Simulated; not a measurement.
Al3GaN4 as one 8-atom ordering (R3m) on the zincblende lattice at its r2SCAN geometry, run in a PAW code at 4 levels of theory. No magnetic order. The prototype was imposed, so other structures may be more stable.

The PBE+SOC input:
```yaml
crystal:
  lattice:
    - [1.5563381332, 0.8985522402, 10.1680008788]
    - [-1.5563381332, 0.8985522402, 10.1680008788]
    - [0.0, -1.7971044804, 10.1680008788]
  atoms:
    - { symbol: Al, position: [0.999064946, -0.000935054, -0.000935054] }
    - { symbol: Al, position: [0.2500161065, 0.2500161065, 0.2500161065] }
    - { symbol: Al, position: [0.5008046277, 0.5008046277, 0.5008046277] }
    - { symbol: Ga, position: [0.7501246302, 0.7501246302, 0.7501246302] }
    - { symbol: "N", position: [0.3120928137, 0.3120928137, 0.3120928137] }
    - { symbol: "N", position: [0.5628926853, 0.5628926853, 0.5628926853] }
    - { symbol: "N", position: [0.8142368059, 0.8142368059, 0.8142368059] }
    - { symbol: "N", position: [0.0607673846, 0.0607673846, 0.0607673846] }
kpoints:
  mp_grid: { grid: [10, 10, 10] }
  band_path:
    path:
      - [0.0, 0.0, 0.0]
      - [-0.5, -0.5, -0.5]
      - [-0.5, -0.1718729075, -0.8281270925]
      - [-0.1718729075, 0.1718729075, -0.5]
      - [0.0, 0.0, -0.5]
      - [0.0, 0.3359364537, -0.3359364537]
      - [-0.3359364537, 0.0, -0.6640635463]
      - [-0.5, 0.0, -0.5]
      - [0.0, 0.5, 0.5]
    npoints: 1
hamiltonian:
  xc: pbe
scf:
  occupations: { method: fixed }
  n_extra_bands: 12
magnetization:
  noncollinear: true
  spin_orbit: true
output:
  forces: true
  stress: true
  eigenvalues: true
```

Main results, then, where recorded, the levels near the gap in eV from the Fermi energy (columns number the bands from 0), one row a point of the path (Γ, T, H₂, H₀, L, S₀, S₂, F, F):
```
Crystal: 8 atoms, lattice volume = 85.317 Å³
Symmetry: 6 space group operations + 6 with time reversal
Magnetic group: BNS 160.66 (UNI 1296)
```
```
Basis set: ecut = 420 eV, 1641 PW (Γ), FFT grids on a1−a3, a2−a3, a3
Bands: 54, of which v1, the nominal top of the filled ones, is band 42 counted from 1 (41 counted from 0)
k-points: 116 of 1000 (time reversal used)
Free energy (F): -6940.553302 eV
Fermi energy:    8.031053 eV
--- Forces (eV/Å), atoms counted from 1 ---
  atom   1  Al      0.00000      0.00000    -0.03224
  atom   2  Al      0.00000      0.00000    -0.01117
  atom   3  Al      0.00000      0.00000      0.01959
  atom   4  Ga      0.00000      0.00000      0.02382
  atom   5  N       0.00000      0.00000      0.01638
  atom   6  N       0.00000      0.00000      0.01238
  atom   7  N       0.00000      0.00000      0.06146
  atom   8  N       0.00000      0.00000    -0.09027
--- Stress (GPa, compression-positive) ---
        5.041751       0.000000       0.000000
        0.000000       5.041751       0.000000
        0.000000       0.000000       5.009771
  P = ⅓ Tr σ = 5.0311 GPa (50.311 kbar)
```
```tsv
band_34	band_35	band_36	band_37	band_38	band_39	band_40	band_41	band_42	band_43	band_44	band_45	band_46	band_47
-0.671	-0.671	-0.324	-0.324	-0.012	-0.012	0.000	0.000	3.132	3.132	5.300	5.300	5.696	5.696
-0.649	-0.649	-0.635	-0.635	-0.019	-0.019	-0.006	-0.006	3.867	3.867	4.422	4.422	6.052	6.052
-2.065	-2.055	-2.000	-1.998	-1.772	-1.758	-1.665	-1.661	5.523	5.525	5.716	5.722	6.087	6.091
-2.065	-2.055	-2.000	-1.998	-1.772	-1.758	-1.665	-1.661	5.523	5.525	5.716	5.722	6.087	6.091
-1.718	-1.718	-1.602	-1.602	-1.243	-1.243	-1.082	-1.082	3.654	3.654	4.022	4.022	6.411	6.411
-2.153	-2.133	-1.879	-1.876	-1.866	-1.853	-1.613	-1.610	5.513	5.515	5.806	5.809	5.997	6.004
-2.153	-2.133	-1.879	-1.876	-1.866	-1.853	-1.613	-1.610	5.513	5.515	5.806	5.809	5.997	6.004
-1.758	-1.758	-1.648	-1.648	-0.948	-0.948	-0.904	-0.904	3.002	3.002	5.408	5.408	5.575	5.575
-1.758	-1.758	-1.648	-1.648	-0.948	-0.948	-0.904	-0.904	3.002	3.002	5.408	5.408	5.575	5.575
```

The PBE+SOC gap is indirect, 3.00 eV (Γ to F), below the direct gap of 3.13 eV at Γ.

r2SCAN. Against the first input these blocks differ (the band path and keys that only write files left aside):
```yaml
hamiltonian:
  xc: r2scan
scf:
  occupations: { method: fixed }
  n_extra_bands: 6
```
(magnetization left out)

```
Basis set: ecut = 500 eV, 2167 PW (Γ), FFT grids on a1−a2, a2, −a2+a3
Bands: 27, of which v1, the nominal top of the filled ones, is band 21 counted from 1 (20 counted from 0)
k-points: 116 of 1000 (time reversal used)
Free energy (F): -6961.653167 eV
Fermi energy:    7.786020 eV
--- Forces (eV/Å), atoms counted from 1 ---
  atom   1  Al      0.00000      0.00000    -0.00272
  atom   2  Al      0.00000      0.00000    -0.00076
  atom   3  Al      0.00000      0.00000      0.00314
  atom   4  Ga      0.00000      0.00000    -0.00038
  atom   5  N       0.00000      0.00000      0.00083
  atom   6  N       0.00000      0.00000      0.00143
  atom   7  N       0.00000      0.00000    -0.00028
  atom   8  N       0.00000      0.00000    -0.00088
--- Stress (GPa, compression-positive) ---
        0.002348       0.000000       0.000000
        0.000000       0.002348       0.000000
        0.000000       0.000000       0.000520
  P = ⅓ Tr σ = 0.0017 GPa (0.017 kbar)
```
```tsv
band_17	band_18	band_19	band_20	band_21	band_22	band_23
-0.718	-0.346	0.000	0.000	3.682	5.927	6.370
-0.683	-0.683	-0.005	-0.005	4.386	5.042	6.740
-2.103	-2.052	-1.819	-1.718	6.170	6.345	6.736
-2.103	-2.052	-1.819	-1.718	6.170	6.345	6.736
-1.765	-1.634	-1.296	-1.118	4.238	4.555	7.061
-2.188	-1.933	-1.907	-1.668	6.155	6.454	6.623
-2.188	-1.933	-1.907	-1.668	6.155	6.454	6.623
-1.823	-1.703	-0.984	-0.943	3.549	6.042	6.175
-1.823	-1.703	-0.984	-0.943	3.549	6.042	6.175
```

The r2SCAN gap is indirect, 3.55 eV (Γ to F), below the direct gap of 3.68 eV at Γ. The mean stress is close to zero (0.00 GPa).

HSE06. Against the first input these blocks differ (the band path and keys that only write files left aside):
```yaml
kpoints:
  mp_grid: { grid: [6, 6, 6] }
hamiltonian:
  xc: hse06
scf:
  occupations: { method: fixed }
  n_extra_bands: 6
```
(magnetization left out)

```
Basis set: ecut = 420 eV, 1641 PW (Γ), FFT grids on a1−a3, a2−a3, a3
Bands: 27, of which v1, the nominal top of the filled ones, is band 21 counted from 1 (20 counted from 0)
k-points: 32 of 216 (time reversal used)
Exchange kernel: α = 0.2500, screened, ω = 0.2079 Å⁻¹, Wigner–Seitz truncation, v(0) = 1043.9011 eV·Å³, q-mesh 6×6×6
hybrid outer 1: dexx = +1.774e-2 eV, tail = 3.82e-5 eV
hybrid outer 2: dexx = +6.816e-7 eV, tail = 2.20e-8 eV, Δε = 2.25e-3 eV, ΔF = 4.20e-3 eV/Å
Free energy (F): -6942.333809 eV
Fermi energy:    7.151317 eV
--- Forces (eV/Å), atoms counted from 1 ---
  atom   1  Al      0.00000      0.00000    -0.00373
  atom   2  Al      0.00000      0.00000      0.00101
  atom   3  Al      0.00000      0.00000      0.05420
  atom   4  Ga      0.00000      0.00000    -0.04991
  atom   5  N       0.00000      0.00000    -0.00543
  atom   6  N       0.00000      0.00000      0.00051
  atom   7  N       0.00000      0.00000    -0.02349
  atom   8  N       0.00000      0.00000      0.02680
--- Stress (GPa, compression-positive) ---
       -0.452285       0.000000       0.000000
        0.000000      -0.452285       0.000000
        0.000000       0.000000      -0.515288
  P = ⅓ Tr σ = -0.4733 GPa (-4.733 kbar)
```
```tsv
band_17	band_18	band_19	band_20	band_21	band_22	band_23
-0.731	-0.351	0.000	0.000	4.454	6.754	7.127
-0.695	-0.695	-0.006	-0.006	5.220	5.762	7.518
-2.212	-2.149	-1.901	-1.801	6.871	7.051	7.456
-2.212	-2.149	-1.901	-1.801	6.871	7.051	7.456
-1.843	-1.717	-1.349	-1.177	4.870	5.222	7.953
-2.298	-2.038	-1.986	-1.747	6.857	7.159	7.348
-2.298	-2.038	-1.986	-1.747	6.857	7.159	7.348
-1.915	-1.784	-1.022	-0.987	4.169	6.733	6.906
-1.915	-1.784	-1.022	-0.987	4.169	6.733	6.906
```

With HSE06 the valence top lies at Γ and the conduction bottom at F, 4.17 eV higher; the smallest vertical gap, at Γ, is 4.45 eV. The mean pressure at these positions is -0.5 GPa, compression counted positive. (The program warns that its thresholds are loose for a hybrid's stress.)

Q: Another run on the same cell gave
```
Basis set: ecut = 420 eV, 1641 PW (Γ), FFT grids on a1−a2, a2, −a2+a3
Bands: 27, of which v1, the nominal top of the filled ones, is band 21 counted from 1 (20 counted from 0)
k-points: 32 of 216 (time reversal used)
hybrid outer 1: dexx = +2.371e-2 eV, tail = 4.58e-5 eV
hybrid outer 2: dexx = +7.559e-7 eV, tail = 2.85e-8 eV, Δε = 2.15e-3 eV, ΔF = 5.20e-3 eV/Å
Free energy (F): -6943.142268 eV
Fermi energy:    6.772050 eV
--- Forces (eV/Å), atoms counted from 1 ---
  atom   1  Al      0.00000      0.00000    -0.00236
  atom   2  Al      0.00000      0.00000      0.00176
  atom   3  Al      0.00000      0.00000      0.05401
  atom   4  Ga      0.00000      0.00000    -0.05124
  atom   5  N       0.00000      0.00000    -0.00570
  atom   6  N       0.00000      0.00000    -0.00023
  atom   7  N       0.00000      0.00000    -0.02641
  atom   8  N       0.00000      0.00000      0.03007
--- Stress (GPa, compression-positive) ---
       -0.544550       0.000000       0.000000
        0.000000      -0.544550       0.000000
        0.000000       0.000000      -0.613772
  P = ⅓ Tr σ = -0.5676 GPa (-5.676 kbar)
```
```tsv
band_17	band_18	band_19	band_20	band_21	band_22	band_23
-0.740	-0.351	0.000	0.000	5.169	7.499	7.876
-0.702	-0.702	-0.007	-0.007	5.952	6.494	8.265
-2.231	-2.169	-1.916	-1.815	7.620	7.802	8.212
-2.231	-2.169	-1.916	-1.815	7.620	7.802	8.212
-1.862	-1.733	-1.362	-1.187	5.608	5.963	8.703
-2.318	-2.056	-2.002	-1.761	7.605	7.912	8.102
-2.318	-2.056	-2.002	-1.761	7.605	7.912	8.102
-1.930	-1.798	-1.031	-0.996	4.899	7.483	7.655
-1.930	-1.798	-1.031	-0.996	4.899	7.483	7.655
```
Which level of theory and mesh gave it?

A: It is PBE0, judged by the exchange loop and the size of the gap (a near hybrid could fit too), on 6×6×6; the blocks that differ from the first input, but for the band path:
```yaml
kpoints:
  mp_grid: { grid: [6, 6, 6] }
hamiltonian:
  xc: pbe0
scf:
  occupations: { method: fixed }
  n_extra_bands: 6
```
(magnetization left out)
With PBE0 the valence top lies at Γ and the conduction bottom at F, 4.90 eV higher; the smallest vertical gap, at Γ, is 5.17 eV. The mean pressure at these positions is -0.6 GPa, compression counted positive. The stress of a hybrid is loosely converged here.

Small level splittings and stresses of the hybrids carry the error of their coarser meshes.

Totals of different functionals, or with and without spin-orbit coupling, can't be compared.

Only the levels marked +SOC include spin-orbit coupling.

Time and hardware: 7 timed runs behind this (inputs of 8 atoms) took 7.6 s to 2.8 min of wall time each (median 46 s), on 4 threads of Arm Neoverse V2. Among them: PBE band structure, 7.6 s; r2SCAN single point, 20 s; r2SCAN relaxation, 26 s; PBE relaxation, 46 s; HSE06 single point, 2.7 min; PBE0 single point, 2.8 min. Launch command: `dft run input.yaml --threads 4 --pin off --max-ram 6451MiB --backend cpu --events-out ev --progress --plain --runs-dir out`. This isn't a like-for-like benchmark. The hosts were shared with other jobs. The program was a development build.
